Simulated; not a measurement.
Y4Sc2O9 on the sites of the B-type structure (relaxed group Cm), relaxed with r2SCAN. Space group Cm (No. 8), monoclinic; conventional cell a = 13.791 Å, b = 3.384 Å, c = 8.422 Å, β = 100.7°, 12.88 Å³ an atom. Y is surrounded by 7 O at 2.22–2.49 Å; Y is surrounded by 7 O at 2.20–2.51 Å; Y is surrounded by 6 O at 2.20–2.37 Å; Y is surrounded by 7 O at 2.21–2.54 Å; Sc is surrounded by 6 O at 2.04–2.30 Å; Sc is surrounded by 6 O at 2.06–2.38 Å; O is surrounded by 1 Sc at 2.09 Å and 4 Y at 2.40–2.41 Å; O is surrounded by 3 Sc at 2.06–2.17 Å and 1 Y at 2.30 Å (further sites aren't listed).

```
Y Sc O
1.0
     6.89555   -1.69192   -0.02309
     6.89555    1.69192   -0.02309
    -1.52982    0.00000    8.28204
Y Sc O
4 2 9
Direct
  0.36722 0.36722 0.51400
  0.63741 0.63741 0.48378
  0.96730 0.96730 0.18055
  0.30707 0.30707 0.86488
  0.69188 0.69188 0.13511
  0.03029 0.03029 0.81734
  0.87909 0.87909 0.72077
  0.16494 0.16494 0.97205
  0.21436 0.21436 0.61828
  0.53767 0.53767 0.67670
  0.47548 0.47548 0.34895
  0.48879 0.48879 0.99276
  0.81655 0.81655 0.03667
  0.79185 0.79185 0.36577
  0.13009 0.13009 0.27240
```

3 runs of the program on this cell differ in the functional (and in the settings that go with it). Levels are in eV from each run's valence top; v1 is the last filled band, c1 the first empty one.

Run A, mean stress -1.1 GPa (compression positive):
```
point     v5     v3     v1    c1    c2    c3
    Γ  -0.48  -0.25   0.00  6.43  6.83  7.01
    C  -0.70  -0.50  -0.18  7.02  7.32  7.58
   Y₂  -0.65  -0.44  -0.24  6.15  6.96  6.98
   M₂  -0.73  -0.40  -0.07  6.39  6.80  7.15
```

Run B, mean stress +2.7 GPa (compression positive):
```
point     v5     v3     v1    c1    c2    c3
    Γ  -0.46  -0.23   0.00  4.05  4.36  4.58
    C  -0.66  -0.44  -0.12  4.53  4.81  4.99
   Y₂  -0.59  -0.44  -0.21  3.81  4.44  4.52
   M₂  -0.68  -0.38  -0.05  4.01  4.35  4.64
```

Run C, mean stress -1.1 GPa (compression positive):
```
point     v5     v3     v1    c1    c2    c3
    Γ  -0.47  -0.25   0.00  5.68  6.07  6.25
    C  -0.69  -0.50  -0.17  6.26  6.55  6.82
   Y₂  -0.64  -0.43  -0.24  5.40  6.20  6.22
   M₂  -0.73  -0.40  -0.07  5.63  6.04  6.38
```

Problem. Match the runs to PBE, HSE06, PBE0.

Solution. A is PBE0, B is PBE, C is HSE06. In order of the gap: PBE 3.81, HSE06 5.40, PBE0 6.15 eV.

All values are calculated for a non-magnetic cell, which may be hypothetical.

The program warns that its thresholds are loose for a hybrid's stress.

The meshes of the hybrids are coarse, so their gaps aren't converged to the digits shown.

Wall-clock times with 15 atoms in the input: PBE band structure, 15 s; r2SCAN relaxation, 60 s; PBE0 single point, 2.3 min; HSE06 single point, 2.9 min; PBE relaxation, 3.9 min. They ran on one NVIDIA H100 GPU, with 2 threads of AMD EPYC 7R13 (Zen 3). This isn't a like-for-like benchmark. The hosts were shared, so the times are rough. The program was a development build.
